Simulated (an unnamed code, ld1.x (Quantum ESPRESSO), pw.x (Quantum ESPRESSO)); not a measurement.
## Rh: does the RRKJ potential hold in the solid?

```json
{
 "Element": "rhodium",
 "Generator": "ld1.x (Quantum ESPRESSO) 7.5",
 "Type": "norm-conserving RRKJ (Kleinman–Bylander form)",
 "Functional": "PBE",
 "Relativity": "scalar-relativistic",
 "Frozen core": "[Kr]",
 "Valence charge": "9",
 "Reference configuration": "4d8 5s1 5p0",
 "Partial waves": "5p (bound, empty): rc 2.86 bohr; 4d (bound): rc 2.05 bohr; 5s (bound): rc 2.80 bohr",
 "Local potential": "the s channel",
 "Core correction": "none"
}
```

Atomic tests: cutoffs needed: 40 Ry and 45 Ry (the cutoffs (Ry, on a coarse ladder) from which the occupation-weighted sum of valence levels, in a spherical-Bessel basis at the reference potential, stays within 10 and 1 mRy of its value at 400 Ry); ghost test: no extra level below or beside the all-electron valence levels (p, d, s, f tested) (spherical-Bessel basis up to 400 Ry, 20 bohr box); largest excitation error: -372 meV (all-electron minus pseudo) for 4d6 5s0 5p0, out of 7 test configurations.

Crystal test: sc Rh in pw.x 7.5, no spin, 13³ k-points, Fermi–Dirac smearing 0.01 Ry, cutoffs 55/220 Ry. The reference is all-electron LAPW (unnamed code) with the same functional, mesh and smearing; V0 and B0 come from Birch–Murnaghan fits to the pressures at five volumes. Errors are pseudo minus all-electron; Δ is the rms difference of the E(V) curves that follow from these fits, minima aligned, over ±6 % about the mean V0. Mesh and smearing are coarse, so the numbers serve the comparison and aren't converged zero-temperature values; the lattice is a test structure that the element need not adopt.

All-electron: a0 = 2.539 Å (V0 = 16.37 Å³/atom), B0 = 179.8 GPa.

**Question.** How far does the potential miss the all-electron equation of state?

**Answer.** mean pressure error (GPa): +9.69. The pressure does not cross zero within the volumes sampled, so no fit is given. The largest radius (2.86 bohr) exceeds half the bond length (2.40 bohr), so the spheres overlap, which is one possible source of error among others. This is a poor potential for the solid.

```json
{"V (Å³/atom)": "15.504", "P all-electron (GPa)": "11.21", "P pseudo (GPa)": "23.09"}
{"V (Å³/atom)": "15.912", "P all-electron (GPa)": "5.47", "P pseudo (GPa)": "16.12"}
{"V (Å³/atom)": "16.320", "P all-electron (GPa)": "0.54", "P pseudo (GPa)": "10.11"}
{"V (Å³/atom)": "16.728", "P all-electron (GPa)": "-3.70", "P pseudo (GPa)": "4.91"}
{"V (Å³/atom)": "17.136", "P all-electron (GPa)": "-7.33", "P pseudo (GPa)": "0.44"}
```

**Question.** At the middle volume, how do free energy and pressure move when the wave cutoff is lowered (ecutrho kept at four times it)?

**Answer.**

| cutoff (Ry) | shift of F (meV/atom) | shift of P (GPa) |
| --- | --- | --- |
| 25 | +7914.0 | -338.85 |
| 33 | +623.4 | -49.79 |
| 44 | +5.6 | +0.09 |

The run at the middle volume (84 k-points, 7 iterations) took about 7.1 s on one core of a shared host (Neoverse-V1, 32 threads, 247 GiB, load 17).
